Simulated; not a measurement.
Input

```yaml
crystal:
  lattice:
    - [3.7726980145, 0.0, 0.0]
    - [-1.8863490072, 3.2672523214, 0.0]
    - [0.0, 0.0, 12.1127038589]
  atoms:
    - { symbol: La, position: [0.0, 0.0, 0.0] }
    - { symbol: La, position: [0.0, 1.0, 0.5] }
    - { symbol: La, position: [0.3333333333, 0.6666666667, 0.75] }
    - { symbol: La, position: [0.6666666667, 0.3333333333, 0.25] }
hamiltonian:
  xc: pbe
  pseudopotentials:
    kind: paw
    paw:
      La: "pseudopotentials/La.paw"
basis:
  ecutwfc: 420
  fft_grid_basis: typed
kpoints:
  mp_grid: { grid: [10, 10, 3], shift: [0, 0, 0] }
magnetization:
  spin_polarized: false
scf:
  occupations: { method: gaussian, width: 0.2 }
  lower_state_search: "off"
output:
  stress: true
  write_density: true
  write_potential: true
  elf: true
  volumetric_format: npy
```

and its output:

```
Engine: dft, x86_64-unknown-linux-gnu
Pseudopotentials: kind: paw
Pseudopotential: La, paw, valence charge 11, recommended cutoff 420 eV (normal) 
Functional definition: PBE
  parameter kappa = 0.804
  parameter beta = 0.06672455060314922
  exchange = pbe_x(kappa = kappa, mu = beta*pi^2/3)
  correlation = pbe_c(beta = beta)
Crystal: 4 atoms, lattice volume = 149.306 Å³
Basis set: ecut = 420 eV, 2933 PW (Γ)
Bands: 27, of which v1, the nominal top of the filled ones, is band 22 counted from 1 (21 counted from 0)
Symmetry: 24 space group operations
Space group: P63/mmc (ITA 194), of the structure as read, at distance tolerance 5.3e-5 Å
k-points: 28 of 300
Non-local potential: La, projectors of the file, l = 0: 3, l = 1: 2, l = 2: 2, l = 3: 3
PAW form: soft (Blöchl's): semilocal exchange-correlation on the pseudo side does not see the compensation charge
PAW one-centre angular grid: La, 590 points (default); XC on 64 Gauss nodes
Initial density: superposition of atomic densities (neutral atoms: chi_scale 0, normalization atom), corrected by the library's trained network
Initial wavefunctions: pseudopotential atomic-orbital guess
Functional: x = pbe(κ = 0.804, μ = 0.2195149727645171), c = pbe(β = 0.06672455060314922)
SCF iter   1: F=—  HF=-25000.447916 eV  |F-HF|=—  |Δ(HF+E_count)|=         —  Δρ=3.13e-3  dr2=1.41e-2  ethr=1.77e-3  ⟨swp⟩=5.8  Hψ=3674  notcnv=0
SCF iter   2: F=—  HF=-25000.449170 eV  |F-HF|=—  |Δ(HF+E_count)|=   1.25e-3  Δρ=1.94e-3  dr2=5.90e-3  ethr=3.21e-5  ⟨swp⟩=2.3  Hψ=1473  notcnv=0
SCF iter   3: F=—  HF=-25000.450327 eV  |F-HF|=—  |Δ(HF+E_count)|=   1.16e-3  Δρ=3.23e-4  dr2=1.85e-4  ethr=1.34e-5  ⟨swp⟩=2.5  Hψ=1300  notcnv=0
SCF iter   4: F=—  HF=-25000.450318 eV  |F-HF|=—  |Δ(HF+E_count)|=   9.27e-6  Δρ=7.77e-5  dr2=6.57e-6  ethr=4.20e-7  ⟨swp⟩=2.1  Hψ=1216  notcnv=0
SCF iter   5: F=—  HF=-25000.450324 eV  |F-HF|=—  |Δ(HF+E_count)|=   5.78e-6  Δρ=2.28e-5  dr2=9.31e-7  ethr=1.49e-8  ⟨swp⟩=2.3  Hψ=1185  notcnv=0
SCF iter   6: F=—  HF=-25000.450324 eV  |F-HF|=—  |Δ(HF+E_count)|=   2.49e-7  Δρ=7.25e-6  dr2=1.28e-7  ethr=2.11e-9  ⟨swp⟩=2.2  Hψ=1200  notcnv=0
SCF iter   7: F=-25000.450324 eV  HF=-25000.450324 eV  |F-HF|=5.05e-9  |Δ(HF+E_count)|=   1.95e-9  Δρ=2.51e-6  dr2=1.42e-8  ethr=2.27e-10  ⟨swp⟩=14.9  Hψ=6280  notcnv=0
SCF 1 converged in 7 iterations: F = -25000.450324 eV  dr2 = 1.42e-8
SCF converged after 7 iterations
Free energy (F): -25000.450324 eV
Harris-Foulkes:  -25000.450324 eV  (|F-HF|=5.05e-9)
Internal energy: -25000.314201 eV  (E = F + TS)
E sigma→0 (E₀):  -25000.382262 eV
Entropy (-TS):   -0.136124 eV (-34.031 meV/atom)
Fermi energy:    10.972487 eV
--- Per-component energies (eV) ---
  E_band       = -184.224031
  E_kinetic    = 771.218769
  E_local      = -1343.868633  (includes V_loc(G=0)·N_el)
  E_nonlocal   = 378.546740
  E_hartree    = 425.235213
  E_xc         = -556.747580
  E_vxc        = -589.525773  (∫ρ·V_xc dr)
  E_paw        = -21663.260547  (= ΣΔE_a)
  E_vpaw       = -251.063694  (= ΣTr[D̂ρ^β])
  E_aug_tail   = -0.000001  (compensation charges beyond the density's cutoff)
  E_ewald      = -3011.438162
  E_smearing   = -0.136124  (= −TS)
  E_closure    = -0.000000  (closes the sum)
  Σ components = -25000.450324   (vs F -25000.450324, Δ=0.00e0)
--- Stress (GPa, compression-positive) ---
       -0.017484      -0.000000      -0.000000
        0.000000      -0.017484       0.000000
       -0.000000       0.000000      -0.054938
  P = ⅓ Tr σ = -0.0300 GPa (-0.300 kbar)
--- Band table (eV; the first three rows and the last of 28) ---
  k-point 0: bands = ["-21.9000", "-21.7993", "-21.7992", "-21.6952", "-6.2620", "-5.6036", "-5.6005", "-5.0733", "-5.0733", "-4.9822", "-4.9822", "-4.9762", "-4.9762", "-4.8824", "-4.8824", "-4.8512", "7.7565", "9.0843", "9.0892", "9.2215", "11.4610", "11.5925", "12.1997", "12.2093", "12.2165", "12.2165", "12.2881"]
  k-point 1: bands = ["-21.8867", "-21.8500", "-21.7476", "-21.7093", "-6.1776", "-5.9412", "-5.2405", "-5.0609", "-5.0609", "-5.0266", "-5.0266", "-4.9586", "-4.9311", "-4.9311", "-4.8956", "-4.8956", "7.9686", "8.5138", "9.2600", "9.3010", "11.5950", "11.9172", "11.9340", "12.2460", "12.2460", "12.2892", "12.2892"]
  k-point 2: bands = ["-21.8845", "-21.7880", "-21.7878", "-21.6883", "-6.2209", "-5.6192", "-5.6164", "-5.1750", "-5.1062", "-5.0527", "-5.0516", "-5.0054", "-4.9993", "-4.9858", "-4.8953", "-4.8688", "8.0172", "9.3215", "9.3228", "9.4642", "11.1697", "11.4046", "11.6526", "11.6929", "11.8536", "12.2732", "12.3169"]
  k-point 27: bands = ["-21.6768", "-21.6720", "-21.6589", "-21.6541", "-5.9738", "-5.9444", "-5.9358", "-5.8315", "-5.7089", "-5.6833", "-5.5694", "-5.5184", "-5.3265", "-5.2202", "-5.1762", "-5.1328", "9.9144", "9.9331", "10.3746", "10.6555", "10.7634", "10.9420", "10.9742", "11.0204", "11.7134", "11.8051", "11.8788"]
```

Launched by

```sh
dft run input.yaml --threads 1 --pin off --max-ram 3584MiB --backend cpu --events-out ev --progress --plain --runs-dir out
```

On 1 thread of Intel(R) Xeon(R) Platinum 8259CL CPU @ 2.50GHz (Skylake/Cascade Lake) (shared host) this took about 18 s of wall time and 18 s of CPU time.
